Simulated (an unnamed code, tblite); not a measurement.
## A script for BiP (GFN1-xTB)

These are simulated results from tblite 0.8.0, not measurements. The cell was built from a prototype and was relaxed with r2SCAN in plane waves (unnamed code). It may be hypothetical. It is a single sheet, repeated along a and b, with vacuum along c. All runs are without spin polarisation.

The sheet's in-plane cell has a = 4.554 Å, b = 3.999 Å (γ = 90.0°), and its outermost atoms lie 2.95 Å apart along the normal. P has 1 P at 2.18 Å and 2 Bi at 2.70 Å; Bi has 2 P at 2.70 Å and 1 Bi at 3.06 Å.

tblite solves periodic systems at the zone centre alone, so the script builds a cluster of 2×3×1 conventional cells (24 atoms), which folds in a coarse mesh of k points.

run.py reads:

```python
import json
from ase import Atoms
from ase.build import make_supercell
from ase.units import Bohr, GPa, Hartree
from tblite.interface import Calculator

atoms = Atoms(['P', 'Bi', 'Bi', 'P'],
              cell=[[4.553647, 0.0, 0.0], [0.0, 3.998884, -0.0], [0.0, -0.0, 29.754165]],
              scaled_positions=[[0.026091, 0.0, 0.355735], [0.413971, 0.5, 0.368932], [0.586029, 0.5, 0.269634], [0.973909, -0.0, 0.282831]],
              pbc=True)
cluster = make_supercell(atoms, [[2, 0, 0], [0, 3, 0], [0, 0, 1]])
calc = Calculator('GFN1-xTB', cluster.numbers, cluster.positions / Bohr, lattice=cluster.cell[:] / Bohr, periodic=cluster.pbc)
calc.set('temperature', 0.02 / Hartree)
calc.set('max-iter', 150)
res = calc.singlepoint()
levels = res.get('orbital-energies') * Hartree
nv = round(res.get('orbital-occupations').sum() / 2)
cells = len(cluster) // len(atoms)
out = {'energy_per_cell': res.get('energy') * Hartree / cells, 'homo': levels[nv - 1], 'lumo': levels[nv],
       'stress': (-res.get('virial') * Hartree / cluster.get_volume() / GPa).tolist(), 'charges': res.get('charges')[:len(atoms)].tolist(), 'electrons': 2 * nv / cells}
json.dump(out, open('results.json', 'w'))
for key, value in out.items():
    print(key, value)
```

Command: `python run.py`.

What it printed:

```
------------------------------------------------------------
  cycle        total energy    energy error   density error
------------------------------------------------------------
      1     -56.11625198498  -5.6065764E+01   6.6148517E-01
      2     -54.99749456203   1.1187574E+00   6.7489719E-01
      3     -58.54551916807  -3.5480246E+00   7.5510436E-02
      4     -58.54982491002  -4.3057420E-03   3.4892063E-02
      5     -58.55506075237  -5.2358423E-03   1.5023145E-03
      6     -58.55507041095  -9.6585839E-06   2.2020091E-04
      7     -58.55507039089   2.0064547E-08   5.8795509E-05
      8     -58.55507042183  -3.0937862E-08   2.5399979E-05
      9     -58.55507042479  -2.9673686E-09   6.1111396E-06
------------------------------------------------------------

energy_per_cell -265.5607708355106
homo -5.911639683889647
lumo -4.854938322815877
stress [[-0.5396824984125422, -7.951725367921426e-17, -0.19626208234777395], [-1.2887645528590938e-16, -1.0358865821672656, 1.972458417007303e-16], [-0.19626208234777406, 1.9963249539562772e-16, -0.7339157130683613]]
charges [-0.22790129175548915, 0.22790678185630364, 0.22790001680006222, -0.22789397701761838]
electrons 20.0
```

The cycle table is in hartree for the whole cluster, and the lines after it are in eV (the energy for one cell). The printed stress is in GPa and positive in compression, and the pressure is its mean diagonal, here averaged over the vacuum too.

GFN1-xTB gives a gap of 1.06 eV. On the same cell, plane-wave PBE (unnamed code, 6×6×1 k points and the special points) gives a gap of 0.15 eV and r2SCAN a gap of 0.30 eV; on shared hosts these took about 21 and 67 core-seconds on the 4-atom cell. Spin-orbit coupling, left out in all these runs, can cut or reorder the gap by tenths of an eV, up to about 1 eV with Pb or Bi. xTB was fitted to molecules, so gaps, charges and pressures of solids can be far off, and the gap also depends on the size of the cluster.

xTB was fitted mostly to molecules, and a small cluster samples few k points, so gaps, pressures and kinks along a curve can be far from a solid's.

Spin-orbit coupling is left out; in compounds of Pb, Bi, Tl or Hg it can lower a gap by up to about 1 eV, split its edges or invert the bands.
